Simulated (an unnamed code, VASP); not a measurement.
# C20N in two plane-wave programs

Wanted: the spread between two codes on one cell, functional and k mesh. The cell is taken from a series of runs on this material, whose earlier steps may have relaxed, scaled, displaced or heated it; both programs get it as it stands.

Main program and level: unnamed code; plane waves, with VASP 6.6.1 beside it; PBE.

**1. Starting point**

The cell holds 63 atoms: 60 C and 3 N. Its edges and angles: a = 7.143 Å, b = 7.143 Å, c = 7.143 Å, α = 90.0°, β = 90.0°, γ = 90.0°. It derives from C (C (Fd-3m)). Nearest the centre at fractional (0.500, 0.500, 0.500): N61 at 1.68 Å, N63 at 1.69 Å, N62 at 1.69 Å, C57 at 1.69 Å, C12 at 2.50 Å, C55 at 2.51 Å, C32 at 2.51 Å, C54 at 2.51 Å. The cell carries charge −1.

**2. VASP: single point, PBE, pair 1**

With cell and atoms fixed, the geometry can't cause a difference; cores, projectors, grids and the points listed under the comparison can.

Lines of VASP's logs that name or quote its potential files are left out.

The input, INCAR:

```
SYSTEM = C20N
PREC = Accurate
ENCUT = 520
EDIFF = 1E-06
NELM = 120
ISMEAR = -1
SIGMA = 0.01
LREAL = Auto
ALGO = Normal
GGA = PE
NELECT = 256
NBANDS = 176
LORBIT = 11
LWAVE = .FALSE.
LCHARG = .FALSE.
ISIF = 2
LASPH = .TRUE.
GGA_COMPAT = .FALSE.
EFERMI = MIDGAP
NCORE = 2
```

The input, POSCAR:

```
C20N
1.0
    7.1431247189      0.0000000000      0.0000000000
    0.0000000000      7.1431247189      0.0000000000
    0.0000000000      0.0000000000      7.1431247189
C N
60 3
Direct
    0.0001427489      0.0004437200      0.9996744275
    0.0023005139      0.2511561566      0.2503868641
    0.2508551855      0.0026014850      0.2503868641
    0.2508551855      0.2511561566      0.0018321925
    0.1259056809      0.1262066520      0.1254373595
    0.1285938105      0.3783939408      0.3776246483
    0.3780929697      0.1288947816      0.3776246483
    0.3780929697      0.3783939408      0.1281254891
    0.0009144591      0.0012154302      0.5001153576
    0.9988293246      0.2507845439      0.7491131277
    0.2504835729      0.9991302957      0.7491131277
    0.2520042424      0.2523052135      0.5057318116
    0.1243943670      0.1246953381      0.6245636522
    0.1241103254      0.3761244291      0.8762211511
    0.3758234580      0.1244112965      0.8762211511
    0.0009144591      0.5008846501      0.0004461377
    0.9988293246      0.7498824202      0.2500152515
    0.2520042424      0.5065011041      0.2515359210
    0.2504835728      0.7498824202      0.9983610032
    0.1243943670      0.6253329447      0.1239260456
    0.1241103254      0.8769904436      0.3753551366
    0.3758234580      0.8769904436      0.1236420040
    0.9999518149      0.5007652949      0.4999960024
    0.0017598326      0.7500934787      0.7493241862
    0.2515606102      0.4952334738      0.7488468710
    0.2515606102      0.7496161634      0.4944641813
    0.1283786668      0.6229521927      0.6221829002
    0.1257671130      0.8749503895      0.8741810970
    0.3769781638      0.6238259466      0.8726387880
    0.3769781638      0.8734080804      0.6230566541
    0.5005836790      0.0012154302      0.0004461377
    0.5062001330      0.2523052135      0.2515359210
    0.7495814491      0.9991302957      0.2500152515
    0.7495814491      0.2507845439      0.9983610032
    0.6250319736      0.1246953381      0.1239260456
    0.8766894725      0.1244112965      0.3753551366
    0.8766894725      0.3761244291      0.1236420040
    0.5004643238      0.0002527860      0.4999960024
    0.4949325027      0.2518615813      0.7488468710
    0.7497925076      0.0020608037      0.7493241862
    0.7493151924      0.2518615813      0.4944641813
    0.6226512216      0.1286796379      0.6221829002
    0.6235249755      0.3772791349      0.8726387880
    0.8746494184      0.1260680841      0.8741810970
    0.8731071094      0.3772791349      0.6230566541
    0.5004643238      0.5007652949      0.9994834935
    0.4949325027      0.7496161634      0.2510922888
    0.7493151924      0.4952334738      0.2510922888
    0.7497925076      0.7500934787      0.0012915112
    0.6226512216      0.6229521927      0.1279103454
    0.6235249755      0.8734080804      0.3765098424
    0.8731071094      0.6238259466      0.3765098424
    0.8746494184      0.8749503895      0.1252987916
    0.5038604129      0.7485672968      0.7477980044
    0.7482663258      0.5041613840      0.7477980044
    0.7482663258      0.7485672968      0.5033920915
    0.6367994051      0.6371003762      0.6363310837
    0.6243863063      0.8772833783      0.8765140858
    0.8769824072      0.6246872774      0.8765140858
    0.8769824072      0.8772833783      0.6239179849
    0.3640385224      0.3643394935      0.6366992786
    0.3640385224      0.6374685711      0.3635702010
    0.6371676000      0.3643394935      0.3635702010
```

The input, KPOINTS:

```
Automatic mesh
0
Gamma
1 1 1
0 0 0
```

Potentials, in the order of the species: C and N (PBE family, release 64).

The run is started by

```sh
> mpirun -np 8 vasp_gam
```

Numbers of over 12 decimals in the logs are rounded to 6 here.

What it wrote:

```text
[banner, memory and clock lines left out]
running    8 mpi-ranks, on    1 nodes
[...]
LDA part: xc-table for (Slater+PW92), standard interpolation
 POSCAR, INCAR and KPOINTS ok, starting setup
[...]
entering main loop
       N       E                     dE             d eps       ncg     rms          rms(c)
DAV:   1     0.192487338137E+04    0.19249E+04   -0.15701E+05   352   0.152E+03
DAV:   2    -0.389522750673E+03   -0.23144E+04   -0.21380E+04   472   0.352E+02
DAV:   3    -0.566876262848E+03   -0.17735E+03   -0.17495E+03   432   0.944E+01
DAV:   4    -0.571127960855E+03   -0.42517E+01   -0.42177E+01   432   0.154E+01
DAV:   5    -0.571262373118E+03   -0.13441E+00   -0.13414E+00   448   0.244E+00BRMIX: very serious problems
 the old and the new charge density differ
 old charge density:   255.00000 new  256.00000
    0.324E+01
DAV:   6    -0.553640769241E+03    0.17622E+02   -0.15914E+01   408   0.980E+00    0.189E+01
DAV:   7    -0.548659953483E+03    0.49808E+01   -0.14457E+01   440   0.865E+00    0.565E+00
DAV:   8    -0.548678454212E+03   -0.18501E-01   -0.10670E+00   432   0.270E+00    0.206E+00
DAV:   9    -0.548672448621E+03    0.60056E-02   -0.23743E-01   424   0.130E+00    0.944E-01
[...]
DAV:  14    -0.548668991585E+03   -0.15462E-04   -0.51288E-05   440   0.177E-02    0.784E-03
DAV:  15    -0.548668994846E+03   -0.32610E-05   -0.76679E-06   424   0.658E-03    0.539E-03
DAV:  16    -0.548668994926E+03   -0.79681E-07   -0.46194E-07   256   0.185E-03
   1 F= -.54866899E+03 E0= -.54866899E+03  d E =0.000000E+00
```

Parts of OUTCAR (step 2):

```text
  Total       18.6615592     18.6615592     18.6615592     -0.3255633     -0.3255633     -0.3255633
  in kB       82.0339852     82.0339852     82.0339852     -1.4311374     -1.4311374     -1.4311374
  external PRESSURE =      82.0339852 kB  Pullay stress =       0.0000000 kB

 POSITION                                       TOTAL-FORCE (eV/Angst)
 -----------------------------------------------------------------------------------
      0.00102      0.00317      7.14080        -0.006620     -0.006620     -0.006620
      0.01643      1.79404      1.78854         0.005233      0.009886      0.009886
      1.79189      0.01858      1.78854         0.009886      0.005233      0.009886
      1.79189      1.79404      0.01309         0.009886      0.009886      0.005233
      0.89936      0.90151      0.89601        -0.009938     -0.009938     -0.009938
      0.91856      2.70292      2.69742         0.022493     -0.018210     -0.018210
      2.70077      0.92071      2.69742        -0.018210      0.022493     -0.018210
      2.70077      2.70292      0.91522        -0.018210     -0.018210      0.022493
      0.00653      0.00868      3.57239         0.058146      0.058146      0.057503
      7.13476      1.79139      5.35101         0.012853      0.007146     -0.028661
      1.78924      7.13691      5.35101         0.007146      0.012853     -0.028661
      1.80010      1.80225      3.61251         0.010228      0.010228      0.036633
      0.88856      0.89071      4.46134        -0.012805     -0.012805     -0.062825
      0.88654      2.68670      6.25896        -0.024343      0.024256     -0.009108
[...]
-----------------------------------------------------------------------------------
    total drift:                               -0.045212     -0.045203     -0.045222

  FREE ENERGIE OF THE ION-ELECTRON SYSTEM (eV)
  ---------------------------------------------------
  free  energy   TOTEN  =      -548.6689949255 eV

  energy  without entropy=     -548.6689949255  energy(sigma->0) =     -548.66899493

[... 3 further parts left out ...]
[key lines of the parts left out:]
E-fermi :  12.8157
```

The run ends at a pressure of 8.20 GPa, with forces up to 0.32 eV/Å.

**3. The unnamed code: single point, PBE, pair 1**

The unnamed code runs on its default PAW (the set named soft_2) files.

The same cell, functional, mesh and smearing now go to the unnamed code.

The input, input.yaml:

```yaml
crystal:
  lattice:
    - [7.14312472, 0.0, 0.0]
    - [0.0, 7.14312472, 0.0]
    - [0.0, 0.0, 7.14312472]
  atoms:
    - { symbol: C, position: [0.00014505063, 0.00044339389, -0.00032754804] }
    - { symbol: C, position: [0.00230334181, 0.25115577127, 0.25038513144] }
    - { symbol: C, position: [0.25085701936, 0.00259903978, 0.25038673024] }
    - { symbol: C, position: [0.250855832, 0.25115592821, 0.00183180991] }
    - { symbol: C, position: [0.12590808523, 0.12620501805, 0.12543658912] }
    - { symbol: C, position: [0.12859664977, 0.37839256444, 0.37762394534] }
    - { symbol: C, position: [0.37809526322, 0.12889331284, 0.37762302203] }
    - { symbol: C, position: [0.37809503708, 0.37839328585, 0.1281241187] }
    - { symbol: C, position: [0.00091554103, 0.00121676366, 0.5001136201] }
    - { symbol: C, position: [-0.00116853095, 0.25078433351, 0.74911149529] }
    - { symbol: C, position: [0.25048428748, -0.00087057617, 0.74911137556] }
    - { symbol: C, position: [0.2520070617, 0.25230410782, 0.50573140271] }
    - { symbol: C, position: [0.12439625272, 0.12469505281, 0.62456245808] }
    - { symbol: C, position: [0.1241113683, 0.37612306884, 0.87622147006] }
    - { symbol: C, position: [0.37582381593, 0.12441179838, 0.87621867521] }
    - { symbol: "N", position: [0.36404059526, 0.36433983256, 0.63669820395] }
    - { symbol: C, position: [0.00091556666, 0.50088488915, 0.00044420477] }
    - { symbol: C, position: [-0.00116700644, 0.74988209663, 0.25001444009] }
    - { symbol: C, position: [0.25200721241, 0.5065003247, 0.25153544795] }
    - { symbol: C, position: [0.25048650479, 0.74988134414, -0.00164005785] }
    - { symbol: C, position: [0.12439707024, 0.62533230839, 0.12392473984] }
    - { symbol: C, position: [0.12411164639, 0.87698968624, 0.37535521171] }
    - { symbol: "N", position: [0.36403876439, 0.63747072036, 0.36356567608] }
    - { symbol: C, position: [0.37582597731, 0.87698997145, 0.12364013899] }
    - { symbol: C, position: [-4.62313e-05, 0.50076427679, 0.49999479724] }
    - { symbol: C, position: [0.00176219984, 0.75009393377, 0.74932184127] }
    - { symbol: C, position: [0.25156224614, 0.49523112204, 0.74884664833] }
    - { symbol: C, position: [0.25156324048, 0.74961505503, 0.494464123] }
    - { symbol: C, position: [0.12838145773, 0.62295137951, 0.62218250676] }
    - { symbol: C, position: [0.1257688866, 0.87494971544, 0.87418065693] }
    - { symbol: C, position: [0.37698051125, 0.62382442571, 0.872637192] }
    - { symbol: C, position: [0.37698039143, 0.87340784283, 0.62305507904] }
    - { symbol: C, position: [0.50058517748, 0.00121612482, 0.00044385304] }
    - { symbol: C, position: [0.50620132139, 0.25230377535, 0.25153314851] }
    - { symbol: C, position: [0.74958342383, -0.00087080838, 0.25001349771] }
    - { symbol: C, position: [0.74958425852, 0.25078367288, -0.00164177327] }
    - { symbol: C, position: [0.625033804, 0.12469472351, 0.12392366223] }
    - { symbol: "N", position: [0.63716652534, 0.3643415664, 0.36356999922] }
    - { symbol: C, position: [0.87669027314, 0.12441194026, 0.37535350941] }
    - { symbol: C, position: [0.87669205831, 0.37612446445, 0.12364035927] }
    - { symbol: C, position: [0.50046660404, 0.00025258826, 0.49999428305] }
    - { symbol: C, position: [0.49493429633, 0.25186165691, 0.74884477755] }
    - { symbol: C, position: [0.74979434477, 0.00205902258, 0.74932294752] }
    - { symbol: C, position: [0.74931639998, 0.25186109326, 0.49446359373] }
    - { symbol: C, position: [0.62265313608, 0.12867770308, 0.62218097278] }
    - { symbol: C, position: [0.62352787738, 0.37727865683, 0.87263805882] }
    - { symbol: C, position: [0.87465078018, 0.12606790299, 0.87417793982] }
    - { symbol: C, position: [0.87310921373, 0.37727928457, 0.62305604099] }
    - { symbol: C, position: [0.5004668359, 0.50076444511, -0.00051826268] }
    - { symbol: C, position: [0.49493454935, 0.74961609991, 0.2510902624] }
    - { symbol: C, position: [0.74931747272, 0.49523263113, 0.25109046126] }
    - { symbol: C, position: [0.7497934774, 0.7500938001, 0.0012909252] }
    - { symbol: C, position: [0.62265345107, 0.62295118264, 0.12790948925] }
    - { symbol: C, position: [0.62352721169, 0.8734068274, 0.37650768858] }
    - { symbol: C, position: [0.87310882084, 0.62382451774, 0.37650774936] }
    - { symbol: C, position: [0.87465242859, 0.8749502889, 0.12529719905] }
    - { symbol: C, position: [0.50386235612, 0.74856598312, 0.7477951551] }
    - { symbol: C, position: [0.74827039475, 0.50416167635, 0.74779806192] }
    - { symbol: C, position: [0.74826816575, 0.74856549315, 0.50338985589] }
    - { symbol: C, position: [0.63680208396, 0.63709995007, 0.63632883075] }
    - { symbol: C, position: [0.62438781898, 0.87728332041, 0.87651528208] }
    - { symbol: C, position: [0.87698203968, 0.62468803945, 0.8765108443] }
    - { symbol: C, position: [0.87698539852, 0.87728285759, 0.62391570995] }
  host:
    repeats: [2, 2, 2]
    atoms:
      - { symbol: C, position: [0.0, 0.0, 0.0] }
      - { symbol: C, position: [0.0, 0.5, 0.5] }
      # ... 6 more atoms of the perfect host
total_charge: -1
basis:
  ecutwfc: 420
  xc_grid: 2
hamiltonian:
  xc: pbe
kpoints:
  mp_grid: { grid: [1, 1, 1] }
scf:
  occupations: { method: fermi_dirac, width: 0.01 }
  max_iter: 80
output:
  forces: true
  charged_corrections:
    epsilon: 5.85
    static_epsilon: 5.85
    defect_position: [0.5, 0.5, 0.5]
checkpoint:
  read: "../qm1.relax_smeared.run"
  write: "../cc0.qm1.l0.25.run"
  compress: false
  write_wavefunctions: false
  write_every: 100000
```

The run is started by

```sh
> dft run input.yaml --threads 4 --pin off --max-ram 8478MiB --backend cpu --events-out ev --progress --plain --runs-dir out
```

What it wrote:

```text
Warning: the atoms were moved onto the symmetric positions of the space group found under crystal.symmetry.tolerance 1.0e-5 (fractional; no operation is sought that the atoms, as they stand in a round, miss by more than twice it, and no atom is moved by as much as it), and the run uses the moved positions. Before a round's move an operation carried an atom to 6.12e-5 Å from where it should land, the largest such dist [...]
[...]
parameter beta = 0.066725
  exchange = pbe_x(kappa = kappa, mu = beta*pi^2/3)
  correlation = pbe_c(beta = beta)
Crystal: 63 atoms, lattice volume = 364.472 Å³
Basis set: ecut = 420 eV, 7123 PW (Γ), exchange–correlation on 96×96×96 points (8 copies of the dense FFT grid, shifted against one another)
Bands: 191, of which v1, the nominal top of the filled ones, is band 128 counted from 1 (127 counted from 0)
Symmetry: 6 space group operations
Space group: R3m (ITA 160), of the structure as read, at distance tolerance 7.1e-5 Å
k-points: 1
Non-local potential: C, projectors of the file, l = 0: 2, l = 1: 2, l = 2: 1
Non-local potential: N, projectors of the file, l = 0: 2, l = 1: 2, l = 2: 1
PAW form: soft (Blöchl's): semilocal exchange-correlation on the pseudo side does not see the compensation charge
PAW one-centre angular grid: C, 110 points (default); XC on 64 Gauss nodes
PAW one-centre angular grid: N, 110 points (default); XC on 64 Gauss nodes
Initial density: read from a saved state, or passed on in memory by an earlier SCF of this step, an earlier step, the calling program or the single point that the run made first, carried with its atoms to this geometry
Initial wavefunctions: pseudopotential atomic-orbital guess
Functional: x = pbe(κ = 0.804, μ = 0.219515), c = pbe(β = 0.066725)
iter 1 solved again at ethr=8.92e-7 eV; its pass at ethr=3.10e-3 eV (dr2=2.28e-3 eV) is discarded
SCF iter   1: F=—  HF=-16174.897733 eV  |F-HF|=—  |Δ(HF+E_count)|=         —  Δρ=1.06e-3  dr2=2.29e-3  ethr=8.92e-7  ⟨swp⟩=9.0  Hψ=1710  notcnv=0  defer=6
preconditioner: auto → Resta (q_TF=auto, 2.572 Å⁻¹)  ε∞=4.3  [insulator: Δε(μ)=1.455 eV  Ē_g=17.056 eV  σ=0.010 eV  W_gap=1.00  n_scr=92 (ndim 8)  ℏωp=31.1 eV  f_vac=0.000  D(μ)=0.00/eV (n_scr^D=0)  ε∞_Penn≈4.3]
SCF iter   2: F=—  HF=-16174.897292 eV  |F-HF|=—  |Δ(HF+E_count)|=   4.41e-4  Δρ=5.03e-4  dr2=3.81e-4  ethr=8.92e-7  ⟨swp⟩=2.0  Hψ=232  notcnv=0  defer=5
SCF iter   3: F=—  HF=-16174.897198 eV  |F-HF|=—  |Δ(HF+E_count)|=   9.45e-5  Δρ=1.28e-4  dr2=2.77e-5  ethr=1.49e-7  ⟨swp⟩=2.0  Hψ=218  notcnv=0
automatic band count: iteration 3 solves 148 bands in place of 191: the levels show a gap, and the empty bands left out lie too high to hold charge; the band table lists the bands solved (type scf.n_extra_bands for more)
SCF iter   4: F=—  HF=-16174.898923 eV  |F-HF|=—  |Δ(HF+E_count)|=   1.73e-3  Δρ=2.31e-5  dr2=1.11e-6  ethr=1.08e-8  ⟨swp⟩=2.0  Hψ=263  notcnv=0
SCF iter   5: F=—  HF=-16174.898923 eV  |F-HF|=—  |Δ(HF+E_count)|=   2.10e-7  Δρ=7.13e-6  dr2=1.42e-7  ethr=3.91e-11  ⟨swp⟩=9.0  Hψ=617  notcnv=0
SCF iter   6: F=-16174.898923 eV  HF=-16174.898923 eV  |F-HF|=1.71e-9  |Δ(HF+E_count)|=   1.17e-8  Δρ=1.59e-6  dr2=5.86e-9  ethr=3.91e-11  ⟨swp⟩=4.0  Hψ=492  notcnv=0
SCF 1 converged in 6 iterations: F = -16174.898923 eV  dr2 = 5.86e-9
  greatest PAW one-centre occupation: 0.779 electrons in one spin orbital (limit 2), on the N atom at site 22 (counted from 0), in its partial waves of l = 0
SCF converged after 6 iterations
Free energy (F): -16174.898923 eV
Harris-Foulkes:  -16174.898923 eV  (|F-HF|=1.71e-9)
Internal energy: -16174.898923 eV  (E = F + TS)
E sigma→0 (E₀):  -16174.898923 eV
Fermi energy:    16.344282 eV
--- Per-component energies (eV) ---
  E_band       = 1025.123979
  E_kinetic    = 5967.580090
  E_local      = -4373.422010  (includes V_loc(G=0)·N_el)
  E_nonlocal   = 1735.742815
  E_hartree    = 1011.092229
  E_xc         = -3108.891046
  E_vxc        = -3865.303949  (∫ρ·V_xc dr)
  E_paw        = -6338.954585  (= ΣΔE_a)
  E_vpaw       = -461.658171  (= ΣTr[D̂ρ^β])
  E_aug_tail   = 0.000873  (compensation charges beyond the density's cutoff)
  E_ewald      = -11068.047290
  E_smearing   = -0.000000  (= −TS)
  E_closure    = -0.000000  (closes the sum)
  E_deformation_potential = -21.038218  (in the stress; not in F)
  Σ components = -16174.898923   (vs F -16174.898923, Δ=0.00e0)
--- Forces (eV/Å), atoms counted from 1 ---
  atom   1  C     -0.00561818    -0.00561818    -0.00561818
  atom   2  C     -0.00090507     0.00187955     0.00187955
  atom   3  C      0.00187955    -0.00090507     0.00187955
  atom   4  C      0.00187955     0.00187955    -0.00090507
  atom   5  C     -0.00450319    -0.00450319    -0.00450319
  atom   6  C      0.02035740    -0.01057662    -0.01057662
  atom   7  C     -0.01057662     0.02035740    -0.01057662
  atom   8  C     -0.01057662    -0.01057662     0.02035740
  atom   9  C      0.06296810     0.06296810     0.06055727
  atom  10  C      0.00962723     0.00098974    -0.02620882
  atom  11  C      0.00098974     0.00962723    -0.02620882
  atom  12  C      0.00823550     0.00823550     0.05673300
  atom  13  C     -0.00942980    -0.00942980    -0.05911536
  atom  14  C     -0.01582274     0.02073358    -0.00984491
  atom  15  C      0.02073358    -0.01582274    -0.00984491
  atom  16  N     -0.07954103    -0.07954103    -0.03228097
  atom  17  C      0.06296810     0.06055727     0.06296810
  atom  18  C      0.00962723    -0.02620882     0.00098974
  atom  19  C      0.00823550     0.05673300     0.00823550
  atom  20  C      0.00098974    -0.02620882     0.00962723
  atom  21  C     -0.00942980    -0.05911536    -0.00942980
  atom  22  C     -0.01582274    -0.00984491     0.02073358
  atom  23  N     -0.07954103    -0.03228097    -0.07954103
  atom  24  C      0.02073358    -0.00984491    -0.01582274
[...]
atom  56  C     -0.01389929    -0.01389929     0.00148626
  atom  57  C      0.31212798    -0.04969370    -0.04969370
  atom  58  C     -0.04969370     0.31212798    -0.04969370
  atom  59  C     -0.04969370    -0.04969370     0.31212798
  atom  60  C     -0.06607086    -0.06607086    -0.06607086
  atom  61  C     -0.12104489     0.03124902     0.03124902
  atom  62  C      0.03124902    -0.12104489     0.03124902
  atom  63  C      0.03124902     0.03124902    -0.12104489
  max |Σ_I F_I| component: 2.27e-5 eV/Å
--- Charged-cell corrections in eV (Makov–Payne, q = -1.000 e, ε = 5.850) ---
  F (periodic)     = -16174.898923  (uncorrected; the corrections below are reported, never added to it)
  E_corr1          = +0.488858  (monopole, q²α_M/2εL)
  F Makov-Payne    = -16174.410066  (F + E_corr1; no measured alignment; for a localised charge, not one spread in a band: unchecked)
  no potential alignment in this run, which stands beside a crystal: run the host's input off dft write-host-input, and read the two finished runs by dft place-levels (neither reads a slab, a wire or a sheet, whose cell leaves a vacuum)
--- Band table (eV) ---
  k-point 0: bands = [... 124 lower, 12.3936, 13.4330, 13.4330, 15.6105, 17.0781, 17.1468, 17.1468, 17.3869, ... 16 higher]
```

The job ended after 3.7 s (4 threads of Arm Neoverse V2, shared host; peak memory 0.48 GiB).

In the SCF lines HF is the Harris–Foulkes energy and dr2 the Hartree energy of the density residual, in eV; the loop may stop once dr2 is under the threshold and the program's other checks hold. Hψ counts applications of the Hamiltonian.

(Continued in part 2 of 3.)

[Lines on the potential files, build, host, timing and source positions are cut from VASP's logs without a mark.]

[Logs are printed without paths, hosts, clocks, repeated set-up lines and the standing remarks that a program may print on its own settings, such as how far it seeks lower states.]

[Hosts, paths, dates, database ids (printed as entryN), source tags and the programs' standing remarks are cut or masked in the printed files.]

[VASP runs that did not converge can be left out without a line of their own.]
